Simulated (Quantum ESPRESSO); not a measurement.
**CdSe: valence-band photoemission**

Wanted: projected DOS of CdSe, weighted into photoemission and X-ray emission spectra, at several levels of theory. Spin–orbit coupling is left out of the bands throughout.

Program: Quantum ESPRESSO 7.5. Level of theory: DFT, PBEsol, plane waves, ultrasoft GBRV pseudopotentials, scalar-relativistic. Results are calculated unless marked as measured.

The database entry behind the starting cell differs from later determinations by our own check (inner coordinate of an old entry), so it need not match the best structure at ambient conditions.

## Step 1: The starting structure

Symmetry: P6_3mc, No. 186, hexagonal system. The conventional cell has a = 4.300 Å, b = 4.300 Å, c = 7.020 Å, α = 90.00°, β = 90.00°, γ = 120.00°. Cd has 4 Se at 2.61 to 2.70 Å nearest. Nearest to Se lie 4 Cd at 2.61 to 2.70 Å. Farther neighbours and most contacts between anions are not listed.

## Step 2: The base run: self-consistent run

First the self-consistent run; potential, DOS and bands follow from it in later steps.

scf.in reads:

```
&control
  calculation = 'scf'
  prefix = 'pes'
  outdir = './tmp'
  pseudo_dir = './pp'
  tprnfor = .true.
  tstress = .true.
/
&system
  ibrav = 0
  nat = 4
  ntyp = 2
  ecutwfc = 40.0
  ecutrho = 200.0
  occupations = 'smearing'
  nbnd = 30
  smearing = 'fd'
  degauss = 0.00147
/
&electrons
  conv_thr = 2.4e-08
  mixing_beta = 0.5
  electron_maxstep = 120
/
ATOMIC_SPECIES
Cd 112.4140 cd_pbesol_v1.uspp.F.UPF
Se 78.9710 se_pbesol_v1.uspp.F.UPF
CELL_PARAMETERS angstrom
 4.300000000 0.000000000 0.000000000
 -2.150000000 3.723909236 0.000000000
 0.000000000 0.000000000 7.020000000
ATOMIC_POSITIONS crystal
Cd 0.666666667 0.333333333 0.500000000
Cd 0.333333333 0.666666667 0.000000000
Se 0.666666667 0.333333333 0.885000000
Se 0.333333333 0.666666667 0.385000000
K_POINTS automatic
6 6 4 0 0 0
```

The run is started by

```bash
$ OMP_NUM_THREADS=1 mpirun -n 4 pw.x -nk 4 -in scf.in > scf.out
```

The program printed:

```text
Program PWSCF v.7.5 starts

     This program is part of the open-source Quantum ESPRESSO suite
     for quantum simulation of materials; please cite
         "P. Giannozzi et al., J. Phys.:Condens. Matter 21 395502 (2009);
         "P. Giannozzi et al., J. Phys.:Condens. Matter 29 465901 (2017);
         "P. Giannozzi et al., J. Chem. Phys. 152 154105 (2020);
          URL
     in publications or presentations arising from this work. More details at

     Parallel version (MPI & OpenMP), running on       4 processor cores
     Number of MPI processes:                 4
     Threads/MPI process:                     1

     MPI processes distributed on     1 nodes
     44291 MiB available memory on the printing compute node when the environment starts

     Current dimensions of program PWSCF are:
     Max number of different atomic species (ntypx) = 10
     Max number of k-points (npk) =  40000
     Max angular momentum in pseudopotentials (lmaxx) =  4
     Message from routine setup:
     using ibrav=0 with symmetry is DISCOURAGED, use correct ibrav instead

     K-points division:     npool     =       4
     Subspace diagonalization in iterative solution of the eigenvalue problem:
     a serial algorithm will be used

     G-vector sticks info
     --------------------
     sticks:   dense  smooth     PW     G-vecs:    dense   smooth      PW
     Sum         913     733    211                36131    25949    4223

     Using Slab Decomposition

     bravais-lattice index     =            0
     lattice parameter (alat)  =       8.1258  a.u.
     unit-cell volume          =     758.5798 (a.u.)^3
     number of atoms/cell      =            4
     number of atomic types    =            2
     number of electrons       =        36.00
     number of Kohn-Sham states=           30
     kinetic-energy cutoff     =      40.0000  Ry
     charge density cutoff     =     200.0000  Ry
     scf convergence threshold =      2.4E-08
     mixing beta               =       0.5000
     number of iterations used =            8  plain     mixing
     Exchange-correlation= SLA  PW   PSX  PSC
                           (   1   4  10   8   0   0   0)

     celldm(1)=   8.125822  celldm(2)=   0.000000  celldm(3)=   0.000000
     celldm(4)=   0.000000  celldm(5)=   0.000000  celldm(6)=   0.000000

     crystal axes: (cart. coord. in units of alat)
               a(1) = (   1.000000   0.000000   0.000000 )
               a(2) = (  -0.500000   0.866025   0.000000 )
               a(3) = (   0.000000   0.000000   1.632558 )

     reciprocal axes: (cart. coord. in units 2 pi/alat)
               b(1) = (  1.000000  0.577350 -0.000000 )
               b(2) = (  0.000000  1.154701  0.000000 )
               b(3) = (  0.000000 -0.000000  0.612536 )

     PseudoPot. # 1 for Cd read from file:
     ./pp/cd_pbesol_v1.uspp.F.UPF
     Pseudo is Ultrasoft + core correction, Zval = 12.0
     Generated by new atomic code, or converted to UPF format
     Using radial grid of  889 points,  6 beta functions with:
                l(1) =   0
                l(2) =   0
                l(3) =   1
                l(4) =   1
                l(5) =   2
                l(6) =   2
     Q(r) pseudized with  6 coefficients,  rinner =    1.000   1.000   1.000
                                                       1.000   1.000

     PseudoPot. # 2 for Se read from file:
     ./pp/se_pbesol_v1.uspp.F.UPF
     Pseudo is Ultrasoft + core correction, Zval =  6.0
     Generated by new atomic code, or converted to UPF format
     Using radial grid of  877 points,  6 beta functions with:
                l(1) =   0
                l(2) =   0
                l(3) =   1
                l(4) =   1
                l(5) =   2
                l(6) =   2
     Q(r) pseudized with  8 coefficients,  rinner =    1.300   1.300   1.300
                                                       1.300   1.300

     atomic species   valence    mass     pseudopotential
     Cd               12.00   112.41400     Cd( 1.00)
     Se                6.00    78.97100     Se( 1.00)

     12 Sym. Ops. (no inversion) found ( 6 have fractional translation)

   Cartesian axes

     site n.     atom                  positions (alat units)
         1        Cd     tau(   1) = (   0.5000000   0.2886751   0.8162791  )
         2        Cd     tau(   2) = (  -0.0000000   0.5773503   0.0000000  )
         3        Se     tau(   3) = (   0.5000000   0.2886751   1.4448140  )
         4        Se     tau(   4) = (  -0.0000000   0.5773503   0.6285349  )

     number of k points=    21  Fermi-Dirac smearing, width (Ry)=  0.0015
                       cart. coord. in units 2pi/alat
        k(    1) = (   0.0000000   0.0000000   0.0000000), wk =   0.0138889
        k(    2) = (   0.0000000   0.0000000   0.1531339), wk =   0.0277778
        k(    3) = (   0.0000000   0.0000000  -0.3062678), wk =   0.0138889
        k(    4) = (   0.0000000   0.1924501   0.0000000), wk =   0.0833333
        k(    5) = (   0.0000000   0.1924501   0.1531339), wk =   0.1666667
        k(    6) = (   0.0000000   0.1924501  -0.3062678), wk =   0.0833333
        k(    7) = (   0.0000000   0.3849002   0.0000000), wk =   0.0833333
        k(    8) = (   0.0000000   0.3849002   0.1531339), wk =   0.1666667
        k(    9) = (   0.0000000   0.3849002  -0.3062678), wk =   0.0833333
        k(   10) = (   0.0000000  -0.5773503   0.0000000), wk =   0.0416667
        k(   11) = (   0.0000000  -0.5773503   0.1531339), wk =   0.0833333
        k(   12) = (   0.0000000  -0.5773503  -0.3062678), wk =   0.0416667
        k(   13) = (   0.1666667   0.2886751   0.0000000), wk =   0.0833333
        k(   14) = (   0.1666667   0.2886751   0.1531339), wk =   0.1666667
        k(   15) = (   0.1666667   0.2886751  -0.3062678), wk =   0.0833333
        k(   16) = (   0.1666667   0.4811252   0.0000000), wk =   0.1666667
        k(   17) = (   0.1666667   0.4811252   0.1531339), wk =   0.3333333
        k(   18) = (   0.1666667   0.4811252  -0.3062678), wk =   0.1666667
        k(   19) = (   0.3333333   0.5773503   0.0000000), wk =   0.0277778
        k(   20) = (   0.3333333   0.5773503   0.1531339), wk =   0.0555556
        k(   21) = (   0.3333333   0.5773503  -0.3062678), wk =   0.0277778

     Dense  grid:    36131 G-vectors     FFT dimensions: (  40,  40,  60)

     Smooth grid:    25949 G-vectors     FFT dimensions: (  36,  36,  54)

     Estimated max dynamical RAM per process >      66.77 MB

     Estimated total dynamical RAM >     240.60 MB

     Check: negative core charge=   -0.000001

[...]
Davidson diagonalization with overlap
     ethr =  4.65E-06,  avg # of iterations =  4.9

     negative rho (up, down):  4.178E-02 0.000E+00

     total cpu time spent up to now is        6.8 secs

     total energy              =    -315.74050461 Ry
     estimated scf accuracy    <       0.00006758 Ry

     iteration #  5     ecut=    40.00 Ry     beta= 0.50
     Davidson diagonalization with overlap
     ethr =  1.88E-07,  avg # of iterations =  5.5

     negative rho (up, down):  4.184E-02 0.000E+00

     total cpu time spent up to now is        8.5 secs

     total energy              =    -315.74057247 Ry
     estimated scf accuracy    <       0.00000255 Ry

     iteration #  6     ecut=    40.00 Ry     beta= 0.50
     Davidson diagonalization with overlap
     ethr =  7.09E-09,  avg # of iterations =  4.3

     negative rho (up, down):  4.189E-02 0.000E+00

     total cpu time spent up to now is       10.0 secs

     total energy              =    -315.74057436 Ry
     estimated scf accuracy    <       0.00000045 Ry

     iteration #  7     ecut=    40.00 Ry     beta= 0.50
     Davidson diagonalization with overlap
     ethr =  1.25E-09,  avg # of iterations =  2.8

     negative rho (up, down):  4.189E-02 0.000E+00

     total cpu time spent up to now is       11.2 secs

     End of self-consistent calculation

          k = 0.0000 0.0000 0.0000 (  3285 PWs)   bands (ev):

    -7.4559  -7.0767  -2.7123  -2.7123  -2.6562  -2.6562  -2.6487  -2.3472
    -2.3472  -2.2809  -2.2809  -2.0032   0.8735   4.4576   4.4576   5.1783
     5.1952   5.1952   5.7436   7.1821  10.9760  10.9760  11.2277  12.1039
    12.1039  12.7577  14.4032  14.5806  14.5806  15.4068

          k = 0.0000 0.0000 0.1531 (  3255 PWs)   bands (ev):

    -7.4004  -7.1318  -2.7061  -2.7061  -2.6666  -2.6666  -2.6085  -2.3356
    -2.3356  -2.2887  -2.2887  -2.1880   1.3905   3.9720   4.5581   4.5581
     5.0787   5.0787   6.8107   7.2864  10.7691  11.0612  11.0612  11.8271
    11.8271  12.0308  14.5012  15.0506  15.0506  15.9167

          k = 0.0000 0.0000-0.3063 (  3218 PWs)   bands (ev):

    -7.2659  -7.2659  -2.6884  -2.6884  -2.6884  -2.6884  -2.4599  -2.4599
    -2.3103  -2.3103  -2.3103  -2.3103   2.5681   2.5681   4.8104   4.8104
     4.8104   4.8104   7.4067   7.4067  10.8895  10.8895  11.3604  11.3604
    11.3604  11.3604  15.0709  15.0709  16.2837  16.2837

          k = 0.0000 0.1925 0.0000 (  3228 PWs)   bands (ev):

    -7.3691  -7.0351  -2.6772  -2.6644  -2.6160  -2.6114  -2.6014  -2.3627
    -2.3481  -2.3084  -2.2757  -1.9580   1.0379   3.3456   3.7222   4.1155
     4.9721   4.9872   7.1024   8.1908  10.3522  11.2963  11.4059  11.9428
    12.3071  12.7527  13.3910  14.2537  15.6663  16.2859

          k = 0.0000 0.1925 0.1531 (  3242 PWs)   bands (ev):

    -7.3193  -7.0826  -2.6691  -2.6594  -2.6243  -2.6226  -2.5687  -2.3486
    -2.3365  -2.3282  -2.2854  -2.1108   1.4696   3.2386   3.5830   4.2295
     4.7003   4.8330   7.5788   8.2798  10.3102  10.7516  11.3575  11.5394
    12.3653  12.4545  14.0166  14.7130  15.9393  16.3491

          k = 0.0000 0.1925-0.3063 (  3218 PWs)   bands (ev):

    -7.1999  -7.1999  -2.6474  -2.6474  -2.6441  -2.6441  -2.4516  -2.4516
[...]
11.9268  11.9268  15.1399  15.1399  15.9209  15.9210

          k = 0.0000 0.3849 0.0000 (  3238 PWs)   bands (ev):

[...]
12.9483  13.3136  14.2370  15.1789  15.1794  16.3850

          k = 0.0000 0.3849 0.1531 (  3237 PWs)   bands (ev):

[...]
12.5895  13.7166  13.7912  15.4172  15.7717  16.6255

          k = 0.0000 0.3849-0.3063 (  3254 PWs)   bands (ev):

[...]
12.8907  12.8907  14.7622  14.7622  16.1720  16.1720

          k = 0.0000-0.5774 0.0000 (  3234 PWs)   bands (ev):

[...]
12.9730  14.6602  15.4052  15.4074  16.1202  17.0356

          k = 0.0000-0.5774 0.1531 (  3250 PWs)   bands (ev):

[...]
13.2464  14.5308  14.9261  16.5676  16.8039  17.1914

          k = 0.0000-0.5774-0.3063 (  3248 PWs)   bands (ev):

[...]
13.1856  13.1856  15.4230  15.4230  17.5362  17.5362

          k = 0.1667 0.2887 0.0000 (  3240 PWs)   bands (ev):

[...]
12.9235  13.2623  14.2175  14.2330  16.3252  16.5008

          k = 0.1667 0.2887 0.1531 (  3245 PWs)   bands (ev):

[...]
12.5553  13.2942  14.4774  14.4868  16.2650  16.5310

          k = 0.1667 0.2887-0.3063 (  3242 PWs)   bands (ev):

[...]
12.6794  12.6794  15.0015  15.0015  16.0086  16.0086

          k = 0.1667 0.4811 0.0000 (  3246 PWs)   bands (ev):

[...]
13.0424  13.6397  14.8679  15.2069  16.3420  16.8034

          k = 0.1667 0.4811 0.1531 (  3240 PWs)   bands (ev):

[...]
13.0465  13.7827  14.6439  15.4644  16.7554  16.9538

          k = 0.1667 0.4811-0.3063 (  3242 PWs)   bands (ev):

[...]
13.0897  13.0897  15.2808  15.2808  17.2910  17.2911

          k = 0.3333 0.5774 0.0000 (  3228 PWs)   bands (ev):

[...]
-2.3536  -2.2977  -1.9011  -1.9011   1.2744   1.2744   2.0524   3.3574
     3.3574   3.3667   9.4532   9.9176   9.9176  12.1507  12.1514  12.1514
    12.8180  12.8180  14.2230  15.6083  15.6083  15.9739

          k = 0.3333 0.5774 0.1531 (  3243 PWs)   bands (ev):

    -6.9705  -6.9705  -2.5954  -2.5017  -2.5017  -2.4809  -2.3531  -2.3496
    -2.3496  -2.3183  -1.8951  -1.8951   1.1166   1.1166   2.2177   3.1349
     3.7297   3.7297   9.4243   9.4243   9.9103  11.4862  11.4862  11.9144
    13.6747  13.6747  14.1019  14.6181  15.9808  15.9808

          k = 0.3333 0.5774-0.3063 (  3252 PWs)   bands (ev):

    -6.9667  -6.9667  -2.5324  -2.5324  -2.5207  -2.5207  -2.3453  -2.3453
    -2.3448  -2.3448  -1.8893  -1.8893   0.9888   0.9888   2.6452   2.6452
     4.1092   4.1092   8.8813   8.8813  10.9885  10.9885  11.3143  11.3143
    13.8674  13.8674  14.0031  14.0031  16.9208  16.9208

     the Fermi energy is     5.4783 ev

!    total energy              =    -315.74057443 Ry
     estimated scf accuracy    <          4.7E-09 Ry
     smearing contrib. (-TS)   =      -0.00000000 Ry
     internal energy E=F+TS    =    -315.74057443 Ry

     The total energy is F=E-TS. E is the sum of the following terms:
     one-electron contribution =     -83.01545584 Ry
     hartree contribution      =      67.70941377 Ry
     xc contribution           =    -136.94066727 Ry
     ewald contribution        =    -163.49386509 Ry

     convergence has been achieved in   7 iterations

     negative rho (up, down):  4.189E-02 0.000E+00

     Forces acting on atoms (cartesian axes, Ry/au):

     atom    1 type  1   force =    -0.00000000   -0.00000000    0.01054307
     atom    2 type  1   force =     0.00000000    0.00000000    0.01054307
     atom    3 type  2   force =     0.00000000    0.00000000   -0.01054307
     atom    4 type  2   force =     0.00000000   -0.00000000   -0.01054307

     Total force =     0.021086     Total SCF correction =     0.000131

     Computing stress (Cartesian axis) and pressure

     negative rho (up, down):  4.189E-02 0.000E+00
          total   stress  (Ry/bohr**3)                   (kbar)     P=        2.04
   0.00005681  -0.00000000  -0.00000000            8.36       -0.00       -0.00
  -0.00000000   0.00005681  -0.00000000           -0.00        8.36       -0.00
  -0.00000000  -0.00000000  -0.00007204           -0.00       -0.00      -10.60

     XML data file, charge density, pseudopotentials, collected wavefunctions

     Called by init_run:

     Called by electrons:

     Called by c_bands:

     Called by *egterg:

     Called by h_psi:
                                        0.00s GPU  (     236 calls)

     General routines

     Parallel routines

=------------------------------------------------------------------------------=
   JOB DONE.
=------------------------------------------------------------------------------=
```

Wall time 13 s (4 MPI ranks of Arm Neoverse V1, shared host); 50 s of CPU time.

This step gave:

```
free energy       : -4295.8694 eV
Fermi energy      : 5.478 eV
pressure          : 0.2040 GPa
gap on the k-mesh : 0.5484 eV
```

At this level the gap is 0.55 eV on the k-mesh of the self-consistent run, which can miss the band edges.

(Part 1 of 10 ends here.)

[Logs are printed without paths, hosts, clocks, repeated set-up lines and the standing remarks that a program may print on its own settings, such as how far it seeks lower states.]

[Hosts, paths, dates, database ids (printed as entryN), source tags and the programs' standing remarks are cut or masked in the printed files.]

[Maps of the electrostatic potential energy from the unnamed code leave out the sawtooth potential of an applied field or a dipole correction, so their vacuum need not be flat; work functions include it.]

[Peak lists hold at most the 14 tallest peaks of each spectrum; further lines can be left out.]
